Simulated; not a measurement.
# Co, A15: geometry optimisation

All numbers below come from DFT, BLYP, plane waves (420 eV) with PAW, scalar-relativistic. The PAW files were generated under PBE, with cores re-solved for the functional.

k-point mesh 6×6×6, Fermi-Dirac smearing 0.05 eV, starting moments 1.70 ×8 μB. Cell and atoms relax.

Starting structure:

```
Co
1.0
     4.45786    0.00000    0.00000
     0.00000    4.45786    0.00000
     0.00000    0.00000    4.45786
Co
8
Direct
  0.00000 0.00000 0.00000
  0.50000 0.50000 0.50000
  0.25000 0.00000 0.50000
  0.75000 0.00000 0.50000
  0.50000 0.25000 0.00000
  0.50000 0.75000 0.00000
  0.00000 0.50000 0.25000
  0.00000 0.50000 0.75000
```

Problem. What cell does the relaxation end in?

Solution. Pm-3n (spin ignored) with a = 4.533 Å; 11.64 Å³ per atom against 11.07 at the start (5.2 %).

Problem. How much energy does the relaxation gain?

Solution. 16.8 meV per atom.

Path of the relaxation (the plane waves are chosen anew near the end, which can shift the energy a little):

```csv
step,E − E(final) (meV/atom),V (Å³/atom),P (GPa),max force (eV/Å)
0,16.77,11.074,9.87,0.000
1,3.92,11.380,4.13,0.000
2,1.09,11.611,0.29,0.000
3,1.09,11.629,0.00,0.000
4,0.01,11.629,0.24,0.000
5,0.02,11.644,0.01,0.000
6,0.00,11.644,0.01,0.000
```

Problem. Which magnetic state does it end in?

Solution. ferromagnetic, net 1.70 μB per atom; moments 1.78 ×6, 1.73 ×2 μB.

Timing: the BLYP relaxation behind this (8 atoms in its input) took 45 s on 4 threads of Arm Neoverse V2, with a peak memory of 0.65 GiB. Launch command: `dft run input.yaml --threads 4 --pin off --max-ram 8192MiB --backend cpu --events-out ev --progress --plain --runs-dir out`. The host was shared, and the program was a development build.
